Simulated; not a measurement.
Ca3SiO: from a trial structure to a relaxed crystal

These are results of an electronic-structure code, DFT PBE, scalar-relativistic, plane waves, PAW, not measurements.

The start puts Ca3SiO on the cubic perovskite structure type (Pm-3m, No. 221), with O in place of Sr, Si in place of Ti, Ca in place of O, at a guessed volume.

The final relaxation ran on this input, with the default PAW datasets:

```yaml
crystal:
  lattice:
    - [5.4957706744, 0.0, 0.0]
    - [0.0, 5.4957706744, 0.0]
    - [0.0, 0.0, 5.4957706744]
  atoms:
    - { symbol: Ca, position: [0.0, 0.5, 0.5] }
    - { symbol: Ca, position: [0.5, 0.0, 0.5] }
    - { symbol: Ca, position: [0.5, 0.5, 0.0] }
    - { symbol: Si, position: [0.5, 0.5, 0.5] }
    - { symbol: O, position: [0.0, 0.0, 0.0] }
basis:
  ecutwfc: 420
kpoints:
  mp_grid: { grid: [8, 8, 8] }
hamiltonian:
  xc: pbe
scf:
  occupations: { method: gaussian, width: 0.1 }
output:
  forces: true
  stress: true
  eigenvalues: true
relax:
  adjacent_minimum: "off"
  f_tol: 0.01
  max_steps: 80
  cell: { stress_tol: 0.05 }
```

Launched as:

```bash
dft run input.yaml --threads 1 --pin off --max-ram 2560MiB --backend cpu --events-out ev --progress --plain --runs-dir out
```

Time: 16 s on 1 thread of Oxide Virtual Turin-like Processor (Zen 5), on a shared host, peak memory 0.49 GiB.

End of the output:

```
SCF converged after 8 iterations
Free energy (F): -6652.079991 eV
Harris-Foulkes:  -6652.079991 eV  (|F-HF|=5.46e-12)
Internal energy: -6652.079210 eV  (E = F + TS)
E sigma→0 (E₀):  -6652.079600 eV
Entropy (-TS):   -0.000781 eV (-0.156 meV/atom)
Fermi energy:    3.892147 eV
--- Per-component energies (eV) ---
  E_band       = -557.145406
  E_kinetic    = 1039.554575
  E_local      = -3125.790017  (includes V_loc(G=0)·N_el)
  E_nonlocal   = 266.494788
  E_hartree    = 1071.312155
  E_xc         = -537.813906
  E_vxc        = -650.328897  (∫ρ·V_xc dr)
  E_paw        = -3244.231499  (= ΣΔE_a)
  E_vpaw       = -229.702370  (= ΣTr[D̂ρ^β])
  E_aug_tail   = 0.002249  (compensation charges beyond the density's cutoff)
  E_ewald      = -2121.607555
  E_smearing   = -0.000781  (= −TS)
  E_closure    =  0.000000  (closes the sum)
  Σ components = -6652.079991   (vs F -6652.079991, Δ=0.00e0)
--- Forces (eV/Å), atoms counted from 1 ---
  atom   1  Ca     0.00000000     0.00000000     0.00000000
  atom   2  Ca     0.00000000     0.00000000     0.00000000
  atom   3  Ca     0.00000000     0.00000000     0.00000000
  atom   4  Si     0.00000000     0.00000000     0.00000000
  atom   5  O      0.00000000     0.00000000     0.00000000
  max |Σ_I F_I| component: 5.04e-28 eV/Å
--- Stress (GPa, compression-positive) ---
        0.033061       0.000000       0.000000
        0.000000       0.033061       0.000000
        0.000000       0.000000       0.033061
  P = ⅓ Tr σ = 0.0331 GPa (0.331 kbar)
--- Relaxed structure (1 steps of the walk, 1 accepted, 1 SCFs on fresh bases) ---
  F+E_penalty+E_count = -6652.07999085 eV   max|allowed force component| = 1.296e-28 eV/Å   (the final SCF, on the basis selected at the relaxed cell)
  cell:  # Å, volume = 165.9915 Å³
    - [5.495771, 0.0, 0.0]
    - [0.0, 5.495771, 0.0]
    - [0.0, 0.0, 5.495771]
  atoms:
    - { symbol: Ca, position: [0.0, 0.500000, 0.500000] }
    - { symbol: Ca, position: [0.500000, 0.0, 0.500000] }
    - { symbol: Ca, position: [0.500000, 0.500000, 0.0] }
    - { symbol: Si, position: [0.500000, 0.500000, 0.500000] }
    - { symbol: O, position: [0.0, 0.0, 0.0] }
```

Total energies depend on the potentials used, so only differences within one code and one set of settings carry meaning.

The result has space group Pm-3m (No. 221). Ca has 2 Si at 2.75 Å; Si is coordinated by 6 Ca at 2.75 Å; O is coordinated by 12 Ca at 3.89 Å.

Against the elements it lies at -0.14 eV/atom. The zero of energy is the elements' standard structures at the same level (O₂ as a molecule); no fitted shifts are applied.

For metals, differences of a few meV/atom aren't resolved.

A later test with randomly moved atoms lowered the energy by 796 meV/atom on a coarse mesh, so it isn't stable against such moves and is likely a saddle point held by symmetry.